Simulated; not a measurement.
# Calculated with an electronic-structure code: YbMn2Bi2, single run

Run with:

```bash
dft run input.yaml --threads 1 --pin off --max-ram 2560MiB --backend cpu --events-out ev --progress --plain --runs-dir out
```

Input:

```yaml
crystal:
  lattice:
    - [2.30878484, 3.99892931, 0.0]
    - [-2.30878484, 3.99892931, 0.0]
    - [0.0, 0.0, 7.47020649]
  atoms:
    - { symbol: Yb, position: [0.0, 0.0, 0.0], spin: 2.0 }
    - { symbol: Bi, position: [0.6667, 0.6666, 0.24119] }
    - { symbol: Bi, position: [0.3333, 0.3334, 0.75881] }
    - { symbol: Mn, position: [0.6667, 0.6666, 0.6308], spin: -4.3 }
    - { symbol: Mn, position: [0.3333, 0.3334, 0.3692], spin: 4.3 }
kpoints:
  mp_grid: { grid: [5, 5, 3], shift: [0, 0, 0] }
scf:
  occupations: { method: fermi_dirac }
  max_iter: 50
hamiltonian:
  pseudopotentials: { kind: paw }
  xc: pbe
  hubbard:
    projectors: all-electron-ortho-atomic
    sites:
      - { species: Mn, l: d, u_eff: 1.35 }
      - { species: Yb, l: f, u_eff: 4.88 }
basis:
  ecutwfc: 420
output:
  forces: true
  stress: true
  eigenvalues: true
```

Origin of the cell: a known structure type with other elements, at an estimated volume, so it need not be a known compound.

Output:

```
Error: inconsistent input (magnetization.spin_polarized): false but per-atom `spin:`, `per_species`, `initial_magnetization`, `magnetic_field`, or `spin_locking` is set
```

Question: Why did it fail?

Answer: It holds a moment without spin polarisation: `magnetization` left out; `crystal.atoms[0].spin` typed as 2.0. The input was rejected before any iteration.

The run behind this (5 atoms in its input) lasted 0.03 s of wall time on one thread of Intel Xeon 6975P-C (Granite Rapids). The host was shared with other jobs. The program was a development build.
